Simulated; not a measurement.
Polymorphs of BeCdS₄

Computed with an electronic-structure code, DFT PBE, scalar-relativistic, plane waves, PAW. Settings: cutoff 420 eV, Γ-centred meshes spaced at most about 0.3 Å⁻¹, and about 0.25 Å⁻¹ or finer for metals (2π included), Gaussian smearing. No spin polarisation.

Energies over the elements count from the elements' standard structures at the same level, with no fitted energy shifts.

Temperature and zero-point effects are left out. Larger cells and other orderings weren't all tried, so the list isn't exhaustive. No dispersion correction is applied, so the spacing and binding between layers, chains or molecules are poorly described (I222), and this can change margins and order among such cells. Kohn–Sham gaps at this level usually fall short of measured ones. The reference form of S is held partly by dispersion forces, which this level lacks.

Invented guesses were relaxed alike, and ends that match in structure were merged. ΔE counts from the first row. Coordination counts S atoms around Be and Cd (those within 1.25 times the shortest such distance or 1.15 times the sum of covalent radii, 1.27 where that leaves under three; a plus sign parts nearer from farther groups). The ends were matched against large subsets of the Crystallography Open Database and the Materials Project, so a missing match doesn't prove that a structure is unreported.

```tsv
#	reached from	type and space group	atoms	Å³/atom	coordination	ΔE (meV/atom)	gap on mesh (eV)	in databases
1	a cell proposed by chemical analogy	P2_1/c (No. 14)	12	17.7	Be 6, Cd 6	0	1.47	no match
2	a cell proposed by chemical analogy	I222 (No. 23)	6	20.3	Be 4, Cd 4	12	1.31	no match
3	VBiO4 type (C2)	C2 (No. 5)	6	20.8	Be 4, Cd 4+2	16	1.26	no match
4	CrFeSb4 type (P2/m)	P2/m (No. 10)	6	18.2	Be 6, Cd 6	32	0.64	no match
5	RbBH4 type (C222)	C222 (No. 21)	6	22.8	Be 4, Cd 4	46	0.74	no match
6	random cell	P4/m (No. 83)	6	19.9	Be 4, Cd 8	135	0.00	no match
```

The lowest: Space group P2_1/c (No. 14), monoclinic, a = 5.917 Å, b = 6.006 Å, c = 5.968 Å, β = 90.8°. Be has 2 S at 2.30 Å and 4 S at 2.44–2.45 Å; around Cd lie 6 S at 2.63–2.70 Å; around S on its first site lie 1 S at 2.12 Å, 2 Be at 2.44–2.45 Å and 1 Cd at 2.70 Å; S on its second site has 1 S at 2.11 Å, 1 Be at 2.30 Å and 2 Cd at 2.63–2.70 Å. Its energy over the elements is −0.318 eV/atom. It lies below the elements, which doesn't yet make it stable against other compounds or structures. An observed structure of this formula, if there is one, may be missing.

Space group P2_1/c (No. 14). a = 5.917 Å, b = 6.006 Å, c = 5.968 Å, α = 90.00°, β = 90.82°, γ = 90.00°
```tsv
atom	site	symmetry	x	y	z
Be	2a	-1	0.0000	0.5000	0.5000
Cd	2d	-1	0.5000	0.0000	0.5000
S	4e	1	0.9277	0.3834	0.1116
S	4e	1	0.6324	0.5792	0.5892
```

The second: Space group I222 (No. 23), orthorhombic, a = 4.186 Å, b = 6.784 Å, c = 8.557 Å. Be is surrounded by 4 S at 2.20 Å; Cd is surrounded by 4 S at 2.58 Å; S is surrounded by 1 S at 2.16 Å, 1 Be at 2.20 Å and 1 Cd at 2.58 Å. Counting S atoms around Be and Cd, the first has Be 6, Cd 6 and the second has Be 4, Cd 4. The first and the second both hold S–S pairs. Cells relaxed within their symmetry can be saddle points.

```
CELL_PARAMETERS angstrom
-2.09312 3.39207 4.27851
2.09312 -3.39207 4.27851
2.09312 3.39207 -4.27851
ATOMIC_POSITIONS crystal
Be 0.00000 0.00000 0.00000
Cd 0.50000 0.00000 0.50000
S 0.68977 0.55752 0.44674
S 0.11077 0.24302 0.55326
S 0.88923 0.44248 0.13225
S 0.31023 0.75698 0.86775
```

Some types were kept out of the candidates beforehand, so the set may lack a known form.
